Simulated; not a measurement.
**LaCo2B2 (ThCr2Si2 type): equation of state**

An exercise on one series of results from a longer session: the logs are not shown, and one member is left open.

Method: DFT r²SCAN, scalar-relativistic, plane waves, PAW.

1 further run of the same task is left out (it didn't finish).

**The structure to begin with**

It takes space group I4/mmm (No. 139, tetragonal). The conventional cell has a = 3.581 Å, b = 3.581 Å, c = 10.289 Å, α = 90.00°, β = 90.00°, γ = 90.00°. La (site symmetry 4/mmm) is surrounded by 10 B at 3.07 to 3.40 Å and 8 Co at 3.13 Å. Around Co (site symmetry -4m2) lie 4 B at 1.97 Å. B (site symmetry 4mm) is surrounded by 4 Co at 1.97 Å.

As a file:

```
La Co B
1.0
    -1.79050    1.79050    5.14443
     1.79050   -1.79050    5.14443
     1.79050    1.79050   -5.14443
La Co B
1 2 2
Direct
  0.00000 0.00000 0.00000
  0.75000 0.25000 0.50000
  0.25000 0.75000 0.50000
  0.33065 0.33065 0.00000
  0.66935 0.66935 0.00000
```

This cell comes from an earlier session at r²SCAN: 13.194 Å³/atom at -0.09 GPa, on a 12×12×12 mesh.

Volume factors to run: 0.980, 1.020, 0.960, 1.040, 1.070.

Set-up of the first run:

File input.yaml:

```yaml
crystal:
  lattice:
    - [-1.7784874326, 1.7784874326, 5.1099042346]
    - [1.7784874326, -1.7784874326, 5.1099042346]
    - [1.7784874326, 1.7784874326, -5.1099042346]
  atoms:
    - { symbol: La, position: [0.0, 0.0, 0.0] }
    - { symbol: Co, position: [0.75, 0.25, 0.5], spin: 0.05 }
    - { symbol: Co, position: [0.25, 0.75, 0.5], spin: 0.05 }
    - { symbol: B, position: [0.3306451425, 0.3306451425, 0.0] }
    - { symbol: B, position: [0.6693548575, 0.6693548575, 0.0] }
basis:
  ecutwfc: 500
  ecutrho_ratio: 4
kpoints:
  mp_grid: { grid: [12, 12, 12] }
hamiltonian:
  xc: r2scan
scf:
  occupations: { method: gaussian, width: 0.05 }
output:
  forces: true
  stress: true
  eigenvalues: true
  populations: true
magnetization:
  spin_polarized: true
relax:
  f_tol: 0.01
  max_steps: 40
  cell: { stress_tol: 0.1, fix: [volume] }
```

Started as:

```sh
dft run input.yaml --threads 4 --pin off --max-ram 8192MiB --backend cpu --events-out ev --progress --plain --runs-dir out
```

Among the steps run: Scaling the volume by 0.980; Scaling the volume by 1.020; Scaling the volume by 0.960; Volume × 1.040; At 1.070 of the relaxed volume.

One table of the session follows, with a row left open; its other results are not shown here.

It belongs to the step «Energy and pressure against volume». 

| volume (Å³/atom) | energy (meV/atom) | pressure (GPa) |
| --- | --- | --- |
| 12.666 | 9.55 | 6.12 |
| 12.930 | 2.23 | 2.86 |
| 13.194 | 0.00 | -0.09 |
| 13.458 | ? | ? |
| 13.722 | 8.94 | -5.16 |
| 14.118 | 25.71 | -8.33 |

**Question.** Estimate the row for volume (Å³/atom) = 13.458.

Worked estimate for «energy (meV/atom)». A straight line through the neighbours (13.194, 0.00) and (13.722, 8.94) gives 0.00 + (8.94 − 0.00) × (13.458 − 13.194) / (13.722 − 13.194) = 4.47; a parabola fitted to 4 rows on both sides gives 2.47.

As computed: energy (meV/atom): 2.38; pressure (GPa): -2.75. In «energy (meV/atom)» the line misses by +2.09 and the parabola by +0.09.

Limits of these values: Warnings in the runs' records: seeded moment not kept, stability check not made.

Timing: 6 of the runs behind this (inputs of 5 atoms) took 57 s to 1.7 min of wall time each (median 76 s), on 4 threads of Intel Xeon Platinum 8488C (Sapphire Rapids). The hosts were shared with other jobs. The program was a development build.
